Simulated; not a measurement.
Two states of LiCuO₂

```
CELL_PARAMETERS angstrom
1.39596 0.80596 4.84570
-1.39596 2.41787 0.00000
4.18787 -0.80596 -4.84570
ATOMIC_POSITIONS crystal
Cu 0.00000 0.50000 0.50000
Cu 0.50000 0.50000 0.00000
O 0.48360 0.75820 0.75820
O 0.98360 0.75820 0.25820
O 0.01640 0.24180 0.74180
O 0.51640 0.24180 0.24180
Li 0.00000 0.00000 0.00000
Li 0.50000 0.00000 0.50000
```

The numbers come from plane-wave PAW DFT: r2SCAN, with U_eff = 5.4 eV on Cu d, V = 0.59 eV between Cu d and O p within 2.337 Å (all-electron-ortho-atomic projectors), 500 eV, 5×8×4 Γ-centred k points, cold occupations (width 0.0393 eV). Nothing was relaxed.

State A: Cu1 up, Cu2 up, O3 up, O4 up, O5 up, O6 up (collinear spin). State B: Cu1 up, Cu2 down (collinear spin).

**Question.** Compare the two self-consistent states.

**Answer.** State A is lower by 27.0 meV an atom at zero smearing.

```tsv
state	free energy (meV/atom)	largest moment in a small sphere (μB)	net moment (μB/cell)	gap on mesh (eV)	pressure (GPa)	largest force (eV/Å)
A	0.0	1.01	4.00	1.34	11.7	0.69
B	27.0	1.02	0.00	1.26	11.4	0.61
```

Origin: a known structure type with other elements, at an estimated volume, so it need not be a known compound. Caveats: an odd or shifted mesh can miss the band edges, so this level's true gap may be smaller; atoms or cell far from equilibrium.

Cost: of two timed runs behind this (inputs of 8 atoms), the shorter took 2.3 min of wall time and the longer 2.6 min, on one thread (processor not recorded). The program was a development build.
